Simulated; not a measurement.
The calculation used DFT PBE, scalar-relativistic, plane waves, PAW. All cells share a 420 eV cutoff and Γ-centred k meshes spaced about 0.3 Å⁻¹ or finer (0.25 for metals, 2π included). No spin polarisation.

This relaxed Si₅PdW₂ cell comes from a structure search over trial cells.

```cif
data_structure
_symmetry_space_group_name_H-M 'P4/mmm'
_symmetry_Int_Tables_number 123
_cell_length_a 3.2458
_cell_length_b 3.2458
_cell_length_c 10.6919
_cell_angle_alpha 90.000
_cell_angle_beta 90.000
_cell_angle_gamma 90.000
_cell_volume 112.64
loop_
_atom_site_label
_atom_site_type_symbol
_atom_site_symmetry_multiplicity
_atom_site_Wyckoff_symbol
_atom_site_fract_x
_atom_site_fract_y
_atom_site_fract_z
_atom_site_occupancy
Si1 Si 2 h 0.50000 0.50000 0.87758 1
Si2 Si 2 g 0.00000 0.00000 0.74951 1
Si3 Si 1 b 0.00000 0.00000 0.50000 1
Pd1 Pd 1 a 0.00000 0.00000 0.00000 1
W1 W 2 h 0.50000 0.50000 0.64180 1
```

Question: Is it a true minimum?

Answer: As far as tested, yes. The phonons on a 2×2×1 q mesh of the computed 8-atom cell show no imaginary mode. (Phonon run: 10×10×4 k mesh, Gaussian smearing of 0.10 eV.) After random moves of the atoms it relaxes back. The optical modes at Γ run from 48 to 364 cm⁻¹, and the highest mode on the mesh lies at 394 cm⁻¹. Si on a site of symmetry 4mm has 1 W at 2.52 Å, 5 Si at 2.62–2.67 Å, 4 Pd at 2.64 Å and 4 Si at 3.25 Å; Si on a second site of symmetry 4mm is surrounded by 4 W at 2.57 Å, 5 Si at 2.67 Å, 1 Pd at 2.68 Å and 4 Si at 3.25 Å; around Pd lie 10 Si at 2.64–2.68 Å and 4 Pd at 3.25 Å; around W lie 5 Si at 2.52–2.57 Å, 4 Si at 2.75 Å, 1 W at 3.03 Å and 4 W at 3.25 Å; 1 more site not described.

These runs have no spin–orbit coupling, which can matter for W. Phonons of metals hang on the k mesh and the smearing.

Wall times, where recorded: PBE cell relaxation (8 atoms), 3.2 min on one thread; PBE phonon run, 11 min on 3 threads. They ran on Intel Xeon at 2.7 GHz. Launch command of the longer: `dft run input.yaml --threads 3 --pin off --max-ram 7680MiB --backend cpu --events-out ev --progress --plain --runs-dir out`. This isn't a like-for-like benchmark. The hosts were shared with other jobs. The program was a development build.
